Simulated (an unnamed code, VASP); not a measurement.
## One calculation of CdS2, two programs

File INCAR:

```
  ALGO = Normal
  EDIFF = 1E-6
  EDIFFG = -0.01
  ENCUT = 600
  GGA = PE
  IBRION = 2
  ISIF = 3
  ISMEAR = 0
  LASPH = True
  LCHARG = False
  LREAL = False
  LWAVE = False
  NELM = 100
  NSW = 100
  PREC = Accurate
  SIGMA = 0.02
```

The input KPOINTS:

```
k-points
0
Gamma
  10 10 4
```

POSCAR

```
CdS2
1.0
    3.4706667727     -2.2009190996      0.0000000000
    3.4706667727      2.2009190996      0.0000000000
   -0.6365075950      0.0000000000      9.2661426081
Cd S
2 4
Direct
    0.9253935515      0.0746064485      0.2500000000
    0.0746064485      0.9253935515      0.7500000000
    0.1418788906      0.4445348100      0.1003516754
    0.5554651900      0.8581211094      0.3996483246
    0.8581211094      0.5554651900      0.8996483246
    0.4445348100      0.1418788906      0.6003516754
```

Input for the unnamed code:

```yaml
crystal:
  lattice:
    - [3.4706667727, -2.2009190996, 0.0]
    - [3.4706667727, 2.2009190996, 0.0]
    - [-0.636507595, 0.0, 9.2661426081]
  atoms:
    - { symbol: Cd, position: [0.9253935515, 0.0746064485, 0.25] }
    - { symbol: Cd, position: [0.0746064485, 0.9253935515, 0.75] }
    - { symbol: S, position: [0.1418788906, 0.44453481, 0.1003516754] }
    - { symbol: S, position: [0.55546519, 0.8581211094, 0.3996483246] }
    - { symbol: S, position: [0.8581211094, 0.55546519, 0.8996483246] }
    - { symbol: S, position: [0.44453481, 0.1418788906, 0.6003516754] }
basis:
  ecutwfc: 420
kpoints:
  mp_grid: { grid: [10, 10, 4] }
hamiltonian:
  xc: pbe
scf:
  occupations: { method: gaussian, width: 0.02 }
output:
  forces: true
  stress: true
  eigenvalues: true
relax:
  adjacent_minimum: "off"
  f_tol: 0.01
  max_steps: 80
  cell: { stress_tol: 0.05 }
```

Alike in both runs: task relaxation of cell and atoms; functional PBE; k mesh 10 × 10 × 4; occupations gaussian, width 0.02 eV; no spin polarisation.

|  | VASP | unnamed code |
| --- | --- | --- |
| version | VASP 6.6.1 | unnamed code |
| potentials or method | VASP PAW PBE potentials, release 64 (Cd, S) | scalar-relativistic, plane waves, PAW |
| plane-wave cutoff (eV) | 600 | 420 |
| valence electrons in the cell | 48 | 64 |

The unnamed code gave:

| Property | Result |
| --- | --- |
| gap on the k mesh at the Fermi level, each at its own relaxed structure (eV) | none |
| relaxed volume (Å³/atom) | 23.62 |
| relaxed cell length with the largest relative difference (Å) | 9.669 |
| energy change over the relaxation (meV/atom) | -11 |

Question: Estimate VASP's values.

Answer: gap on the k mesh at the Fermi level, each at its own relaxed structure (eV): 0.60; relaxed volume (Å³/atom): 23.70; relaxed cell length with the largest relative difference (Å): 9.312; energy change over the relaxation (meV/atom): 0.

A gap of «none» marks a metal or a gap that the smearing closes. One of these differences is far larger than is usual between the two programs; its cause wasn't traced. The two sets of potentials don't hold the same shells in valence.

A k mesh can miss the band edges.
